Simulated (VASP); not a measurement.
# CsCl (zincblende), r²SCAN single-point calculation: the unnamed code's output and VASP's

```
CELL_PARAMETERS angstrom
0.00000 3.90564 3.90564
3.90564 0.00000 3.90564
3.90564 3.90564 0.00000
ATOMIC_POSITIONS crystal
Cs 0.00000 0.00000 0.00000
Cl 0.25000 0.25000 0.25000
```

The unnamed code printed

```
SCF 1 converged in 6 iterations: F = -6773.678640 eV  dr2 = 7.87e-9
  greatest PAW one-centre occupation: 0.928 electrons in one spin orbital (limit 2), on the Cl atom at site 1 (counted from 0), in its partial waves of l = 0
NSCF: frozen V_eff on 7 k-points
WARN: The input density's exchange-correlation potential varies sharply where the density is thin. Do not read a vacuum level from v_tot or v_xc, or from such a field of the output density. On a cell that repeats whose density bears no net charge and no dipole along the vacuum's axis use v_es (v_loc + v_h of the components); under efield.dipole_correction with no amplitude use v_es + v_field, which holds any external_charges[].barrier, or the levels of the report's work_function block, which leave it out; under a non-zero efield.amplitude the vacuum is tilted and has no level; on a cell that repeats and bears such a dipole with no correction it is tilted too, and efield.dipole_correction with no amplitude gives each side of its ramp a level where efield: is served; in a cell that repeats whose density bears a net charge (total_charge, or a fill off its count) it is curved and has none; of a slab under crystal.periodic whose density bears no net charge use v_es, which has a level on each side, short of where the two are joined; of another it falls or rises all the way out and has none; of a slab beside external_charges read slab_vacuum_level instead, which it has where they leave it neutral. The grid or the basis barely resolves most such structure, and the values can differ between equally converged runs; as a rule a tighter scf.convergence.dr2_threshold does not remove it. Where the density itself ripples (under the LDA too) a higher basis.ecutwfc lessens it. The files hold the spikes' plane waves up to the density's cutoff. Files: v_tot and the like, and their columns of v_z.tsv (output.write_potential); v_xc and the like, and their columns of v_comp_z.tsv (output.write_potential_components); where files of the output density stand in their place, no point of their own thin density is over the threshold below, and this is of outcome.potential() and, of a run that writes arrays (npy), the arrays of these names. Measured: with its Gaussian average of σ = 0.25 Å subtracted twice, the exchange-correlation potential is over 0.1 eV at 790 of the grid points where the equally averaged density (valence and model cores) is under 1e-3 e/Å³, and 2.69 eV at the most among them, at an averaged density of 5.4e-4 e/Å³. See output.write_potential in the manual, Limitations
SCF converged after 6 iterations
Free energy (F): -6773.678640 eV
Harris-Foulkes:  -6773.678640 eV  (|F-HF|=8.99e-9)
Internal energy: -6773.678640 eV  (E = F + TS)
E sigma→0 (E₀):  -6773.678640 eV
Fermi energy:    -1.104454 eV
--- Per-component energies (eV) ---
  E_band       = -119.422186
  E_kinetic    = 303.854658
  E_local      = -724.316453  (includes V_loc(G=0)·N_el)
  E_nonlocal   = 57.471643
  E_hartree    = 259.217774
  E_xc         = -267.515021
  E_vxc        = -274.198215  (∫ρ·V_xc dr)
  E_paw        = -5759.795038  (= ΣΔE_a)
  E_vpaw       = -15.037234  (= ΣTr[D̂ρ^β])
  E_aug_tail   = 0.000036  (compensation charges beyond the density's cutoff)
  E_vtau       = 14.368280  (kinetic-family band-sum trace: ∫τ·v_τ [+ j·A + Jᵃ·Aᵃ] dr)
  E_ewald      = -642.509712
  E_core_change = -0.086528  (= ΣΔE_core)
  E_smearing   = -0.000000  (= −TS)
  E_closure    = -0.000000  (closes the sum)
  Σ components = -6773.678640   (vs F -6773.678640, Δ=0.00e0)
--- Forces (eV/Å), atoms counted from 1 ---
  atom   1  Cs     0.00000000    -0.00000000     0.00000000
  atom   2  Cl    -0.00000000     0.00000000    -0.00000000
  max |Σ_I F_I| component: 2.31e-17 eV/Å
--- Stress (GPa, compression-positive) ---
       -0.048652      -0.000000      -0.000000
       -0.000000      -0.048652       0.000000
       -0.000000       0.000000      -0.048652
  P = ⅓ Tr σ = -0.0487 GPa (-0.487 kbar)
--- Band table (eV; the first three rows and the last of 16) ---
  k-point 0: bands = ["-20.7599", "-13.4362", "-7.2086", "-7.2086", "-7.2086", "-1.3299", "-1.3299", "-1.3299", "3.8297", "7.2931", "7.2931", "7.9889"]
  k-point 1: bands = ["-20.7569", "-13.4490", "-7.2176", "-7.2176", "-7.2132", "-1.3317", "-1.3054", "-1.3054", "4.1811", "7.0441", "7.0441", "7.6637"]
  k-point 2: bands = ["-20.7509", "-13.4745", "-7.2353", "-7.2353", "-7.2247", "-1.3102", "-1.2574", "-1.2574", "4.9675", "6.9236", "6.9336", "6.9336"]
  k-point 15: bands = ["-20.7439", "-13.5036", "-7.3213", "-7.2968", "-7.1277", "-1.3994", "-1.1672", "-1.1045", "5.4441", "5.7317", "7.7380", "8.1028"]
```

Each program uses its own PAW datasets. VASP's cell holds 16 valence electrons and the unnamed code's 16. The unnamed code's stress includes a Pulay correction; VASP's doesn't.

Question: What does VASP give for the same cell and level of theory?

Answer: gap between bands v and c 4.93 eV; least direct gap 5.15 eV; pressure 0.0 GPa.

From OUTCAR

```
k-points           NKPTS =     16   k-points in BZ     NKDIM =     16   number of bands    NBANDS=     15

   NELECT =      16.0000    total number of electrons

   dimension x,y,z NGX =    42 NGY =   42 NGZ =   42
   dimension x,y,z NGXF=    84 NGYF=   84 NGZF=   84

  energy-cutoff  :      520.00
  volume of cell :      119.15
      direct lattice vectors                 reciprocal lattice vectors
     0.000000000  3.905640302  3.905640302    -0.128019982  0.128019982  0.128019982
     3.905640302  0.000000000  3.905640302     0.128019982 -0.128019982  0.128019982
     3.905640302  3.905640302  0.000000000     0.128019982  0.128019982 -0.128019982

 k-points in reciprocal lattice and weights: KPOINTS created by Atomic Simulation Env
   0.00000000  0.00000000  0.00000000       0.005
   0.16666667  0.00000000  0.00000000       0.037
   0.33333333  0.00000000  0.00000000       0.037
   0.50000000  0.00000000  0.00000000       0.019
   0.16666667  0.16666667  0.00000000       0.028
   0.33333333  0.16666667  0.00000000       0.111
   0.50000000  0.16666667  0.00000000       0.111
  -0.33333333  0.16666667  0.00000000       0.111
   ...

 E-fermi :  -2.9837

 k-point     1 :       0.0000    0.0000    0.0000
  band No.  band energies     occupation
      1     -22.7375      2.00000
      2     -15.4016      2.00000
      3      -9.1710      2.00000
      4      -9.1710      2.00000
      5      -9.1710      2.00000
      6      -3.2883      2.00000
      7      -3.2883      2.00000
      8      -3.2883      2.00000
      9       1.8651      0.00000
     10       5.3368      0.00000
     11       5.3368      0.00000
     12       6.0442      0.00000
     13       6.0442      0.00000
     14       6.0442      0.00000
     15       8.4733      0.00000

 k-point     2 :       0.1667    0.0000    0.0000
  band No.  band energies     occupation
      1     -22.7346      2.00000
      2     -15.4145      2.00000
      3      -9.1800      2.00000
      4      -9.1800      2.00000
      5      -9.1757      2.00000
      6      -3.2901      2.00000
      7      -3.2638      2.00000
      8      -3.2638      2.00000
      9       2.2174      0.00000
     10       5.0915      0.00000
     11       5.0915      0.00000
     12       5.7159      0.00000
     13       6.4003      0.00000
     14       6.4003      0.00000
     15       7.4805      0.00000

 k-point     3 :       0.3333    0.0000    0.0000
  band No.  band energies     occupation
      1     -22.7286      2.00000
      2     -15.4400      2.00000
      3      -9.1977      2.00000
      4      -9.1977      2.00000
      5      -9.1872      2.00000
      6      -3.2681      2.00000
      7      -3.2157      2.00000
      8      -3.2157      2.00000
      9       3.0060      0.00000
     10       4.9710      0.00000
     11       4.9810      0.00000
     12       4.9810      0.00000
     13       6.5145      0.00000
     14       6.5145      0.00000
     15       6.8725      0.00000

 k-point     4 :       0.5000    0.0000    0.0000
  band No.  band energies     occupation
      1     -22.7256      2.00000
      2     -15.4527      2.00000
      3      -9.2065      2.00000
      4      -9.2065      2.00000
      5      -9.1939      2.00000
      6      -3.2452      2.00000
      7      -3.1923      2.00000
      8      -3.1923      2.00000
      9       3.5929      0.00000
     10       4.3125      0.00000
     11       5.0305      0.00000
     12       5.0305      0.00000
     13       6.3745      0.00000
     14       6.3745      0.00000
     15       7.3642      0.00000

 k-point     5 :       0.1667    0.1667    0.0000
  band No.  band energies     occupation
      1     -22.7336      2.00000
      2     -15.4187      2.00000
      3      -9.1930      2.00000
      4      -9.1930      2.00000
      5      -9.1567      2.00000
      6      -3.3344      2.00000
      7      -3.2335      2.00000
      8      -3.2335      2.00000
      9       2.3395      0.00000
     10       4.5347      0.00000
     11       5.5447      0.00000
     12       6.1390      0.00000
     13       6.2317      0.00000
     14       6.2317      0.00000
     15       7.9521      0.00000

 k-point     6 :       0.3333    0.1667    0.0000
  band No.  band energies     occupation
      1     -22.7286      2.00000
      2     -15.4400      2.00000
      3      -9.2261      2.00000
      4      -9.2127      2.00000
      5      -9.1422      2.00000
      6      -3.3389      2.00000
      7      -3.1836      2.00000
      8      -3.1813      2.00000
      9       2.9733      0.00000
     10       4.2113      0.00000
     11       5.4967      0.00000
     12       5.5645      0.00000
     13       6.4652      0.00000
     14       6.5646      0.00000
     15       7.2185      0.00000

 ...

  Total       -0.0340775     -0.0340775     -0.0340775      0.0000000      0.0000000     -0.0000000
  in kB       -0.4582169     -0.4582169     -0.4582169      0.0000000      0.0000000     -0.0000000
  external PRESSURE =      -0.4582169 kB  Pullay stress =       0.0000000 kB

 POSITION                                       TOTAL-FORCE (eV/Angst)
 -----------------------------------------------------------------------------------
      0.00000      0.00000      0.00000         0.000000      0.000000      0.000000
      1.95282      1.95282      1.95282        -0.000000     -0.000000     -0.000000
 -----------------------------------------------------------------------------------
    total drift:                                0.000000      0.000000      0.000000

  FREE ENERGIE OF THE ION-ELECTRON SYSTEM (eV)
  ---------------------------------------------------
  free  energy   TOTEN  =       -35.2666816026 eV

  energy  without entropy=      -35.2666816026  energy(sigma->0) =      -35.26668160
```

The r2SCAN single point behind this (2 atoms in its input) needed 1.9 min (wall time) on one MPI rank of Intel Xeon Platinum 8488C. The command was `mpirun -np 1 vasp_std`. The host was shared with other jobs.
